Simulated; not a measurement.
Here is an unrelaxed guess for PdPt3Se8.

```cif
data_structure
_symmetry_space_group_name_H-M 'P 1'
_symmetry_Int_Tables_number 1
_cell_length_a 5.3630
_cell_length_b 7.8909
_cell_length_c 6.8338
_cell_angle_alpha 90.000
_cell_angle_beta 90.000
_cell_angle_gamma 90.000
_cell_volume 289.20
loop_
_atom_site_label
_atom_site_type_symbol
_atom_site_fract_x
_atom_site_fract_y
_atom_site_fract_z
_atom_site_occupancy
Pd1 Pd 0.00000 0.00000 0.00000 1
Pt1 Pt 0.00000 0.50000 0.00000 1
Pt2 Pt 0.00000 0.25000 0.50000 1
Pt3 Pt 0.00000 0.75000 0.50000 1
Se1 Se 0.75000 0.00000 0.66667 1
Se2 Se 0.75000 0.50000 0.66667 1
Se3 Se 0.75000 0.25000 0.16667 1
Se4 Se 0.75000 0.75000 0.16667 1
Se5 Se 0.25000 0.25000 0.83333 1
Se6 Se 0.25000 0.75000 0.83333 1
Se7 Se 0.25000 0.50000 0.33333 1
Se8 Se 0.25000 0.00000 0.33333 1
```

Level of theory: DFT PBE, scalar-relativistic, plane waves, PAW. Settings: cutoff 420 eV, Γ-centred mesh 4×2×4 on the computed 12-atom cell, Gaussian smearing of 0.10 eV; no spin polarisation.

The zero of energy is the elements' standard structures at the same level; no fitted shifts are applied.

**Question.** How far from equilibrium is it?

**Answer.** The pressure is -9.4 GPa (the mean over three directions, positive in compression), the largest force is 1.07 eV/Å, and the energy is −0.27 eV/atom against the elements. The shortest distance is 2.64 Å.

**Question.** How much does it gain on relaxing, and where does it end?

**Answer.** Relaxing gains about 0.09 eV/atom in 29 ionic steps and ends at −0.362 eV/atom on the finer mesh. The symmetry stays P2/m (No. 10). The volume per atom grows by 5.6 %, from 24.1 to 25.5 Å³. The shortest distance goes from 2.64 Å (Pd–Se and Pt–Se) to 2.53 Å (Pt–Se). Conventional cell: a = 6.267 Å, b = 7.501 Å, c = 6.497 Å, β = 90.4°. Pd has 6 Se at 2.53 Å; Pt on a site of symmetry 2/m has 6 Se at 2.53 Å; around Se on a site of symmetry m lie 2 Pt at 2.53 Å and 1 Pd at 2.53 Å; 3 more sites not described.

The last run used a 6×6×6 mesh for its 12-atom cell and Gaussian smearing of 0.02 eV. No dispersion correction is applied, so the spacing and binding between layers, chains or molecules are poorly described. Spin–orbit coupling, which can matter for Pt, is left out. The reference form of Se is held partly by dispersion forces, which this level lacks. The relaxation can't lower the symmetry of the start. A later test with randomly moved atoms ended 2 meV/atom lower on a coarse mesh, in P2/m at a loose tolerance, which is no clear verdict on its stability.

Wall times with 12 atoms in the input, where recorded: PBE single point (3 runs), 22 to 94 s each; PBE cell relaxation (3 runs), 2.6 to 37 min each. They ran on 4 threads of Intel Xeon at 2.5 GHz (Skylake/Cascade Lake). Launch command: `dft run input.yaml --threads 4 --pin off --max-ram 8192MiB --backend cpu --events-out ev --progress --plain --runs-dir out`. The times give a sense of scale, and aren't a controlled comparison. The hosts were shared, and the program was a development build.
